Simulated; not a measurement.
Input

```yaml
crystal:
  lattice:
    - [0.0, 1.7388167297, 1.7388167297]
    - [1.7388167297, 0.0, 1.7388167297]
    - [1.7388167297, 1.7388167297, 0.0]
  atoms:
    - { symbol: Co, position: [0.0, 0.0, 0.0] }
hamiltonian:
  xc: revpbe
  pseudopotentials:
    kind: paw
    paw:
      Co: "pseudopotentials/Co.paw"
basis:
  ecutwfc: 420
  fft_grid_basis: typed
kpoints:
  mp_grid: { grid: [25, 25, 25], shift: [0, 0, 0] }
magnetization:
  spin_polarized: false
scf:
  occupations: { method: fermi_dirac, width: 0.1 }
```

Output

```
Engine: dft, x86_64-unknown-linux-gnu
Pseudopotentials: kind: paw
Pseudopotential: Co, paw, valence charge 17, recommended cutoff 420 eV (normal) 
Functional definition: revPBE
  parameter kappa = 1.245
  parameter beta = 0.06672455060314922
  exchange = pbe_x(kappa = kappa, mu = beta*pi^2/3)
  correlation = pbe_c(beta = beta)
Crystal: 1 atoms, lattice volume = 10.515 Å³
Basis set: ecut = 420 eV, 181 PW (Γ)
Bands: 13, of which v1, the nominal top of the filled ones, is band 9 counted from 1 (8 counted from 0)
Symmetry: 48 space group operations
Space group: Fm-3m (ITA 225), of the structure as read, at distance tolerance 2.2e-5 Å
k-points: 455 of 15625
Non-local potential: Co, projectors of the file, l = 0: 3, l = 1: 2, l = 2: 3, l = 3: 1
PAW form: soft (Blöchl's): semilocal exchange-correlation on the pseudo side does not see the compensation charge
PAW frozen core: Co, regenerated for the run's functional, and the local potential with it (the file was generated under x = pbe(κ = 0.804, μ = 0.2195149727645171), c = pbe(β = 0.06672455060314922))
PAW one-centre angular grid: Co, 590 points (default); XC on 64 Gauss nodes
Initial density: superposition of atomic densities (neutral atoms: chi_scale 0, normalization atom), corrected by the library's trained network
Initial wavefunctions: pseudopotential atomic-orbital guess
Functional: x = revpbe(κ = 1.245, μ = 0.2195149727645171), c = pbe(β = 0.06672455060314922)
SCF iter   1: F=—  HF=-5129.446928 eV  |F-HF|=—  |Δ(HF+E_count)|=         —  Δρ=5.13e-3  dr2=1.00e-3  ethr=1.77e-3  ⟨swp⟩=5.1  Hψ=29529  notcnv=0
SCF iter   2: F=—  HF=-5129.446899 eV  |F-HF|=—  |Δ(HF+E_count)|=   2.88e-5  Δρ=1.46e-3  dr2=3.82e-5  ethr=5.90e-6  ⟨swp⟩=2.6  Hψ=13342  notcnv=0
SCF iter   3: F=—  HF=-5129.446894 eV  |F-HF|=—  |Δ(HF+E_count)|=   5.07e-6  Δρ=4.61e-4  dr2=4.33e-6  ethr=2.25e-7  ⟨swp⟩=2.1  Hψ=7198  notcnv=0
iter 4 did not close the SCF: its close was put off for the readings that it lacked (scf_convergence_deferred on its scf_iter line)
SCF iter   4: F=-5129.446894 eV  HF=-5129.446894 eV  |F-HF|=1.23e-8  |Δ(HF+E_count)|=   7.31e-7  Δρ=2.98e-5  dr2=3.20e-8  ethr=2.55e-8  ⟨swp⟩=2.4  Hψ=8789  notcnv=0
iter 5 did not close the SCF: its close was put off for the readings that it lacked (scf_convergence_deferred on its scf_iter line)
SCF iter   5: F=-5129.446894 eV  HF=-5129.446894 eV  |F-HF|=5.46e-12  |Δ(HF+E_count)|=   2.05e-8  Δρ=2.22e-6  dr2=1.22e-10  ethr=1.88e-10  ⟨swp⟩=2.4  Hψ=9460  notcnv=0
SCF iter   6: F=-5129.446894 eV  HF=-5129.446894 eV  |F-HF|=1.82e-12  |Δ(HF+E_count)|=  1.31e-10  Δρ=1.05e-7  dr2=1.88e-13  ethr=1.00e-12  ⟨swp⟩=1.0  Hψ=16450  notcnv=0
SCF 1 converged in 6 iterations: F = -5129.446894 eV  dr2 = 1.88e-13
SCF converged after 6 iterations
Free energy (F): -5129.446894 eV
Harris-Foulkes:  -5129.446894 eV  (|F-HF|=1.82e-12)
Internal energy: -5129.370060 eV  (E = F + TS)
E sigma→0 (E₀):  -5129.408477 eV
Entropy (-TS):   -0.076834 eV (-76.834 meV/atom)
Fermi energy:    19.383422 eV
--- Per-component energies (eV) ---
  E_band       = -232.200545
  E_kinetic    = 454.920759
  E_local      = -2785.343407  (includes V_loc(G=0)·N_el)
  E_nonlocal   = 452.097148
  E_hartree    = 1169.414866
  E_xc         = -159.578124
  E_vxc        = -205.750652  (∫ρ·V_xc dr)
  E_paw        = -1517.619112  (= ΣΔE_a)
  E_vpaw       = -486.954241  (= ΣTr[D̂ρ^β])
  E_aug_tail   = 0.000099  (compensation charges beyond the density's cutoff)
  E_ewald      = -2743.229337
  E_core_change = -0.032954  (= ΣΔE_core)
  E_smearing   = -0.076834  (= −TS)
  E_closure    = -0.000000  (closes the sum)
  Σ components = -5129.446894   (vs F -5129.446894, Δ=0.00e0)
```

Cost: the run behind this needed 2.2 s of wall time on 2 threads of Intel Xeon Platinum 8488C (Sapphire Rapids). The host was shared, so the time is rough. The program was a development build.
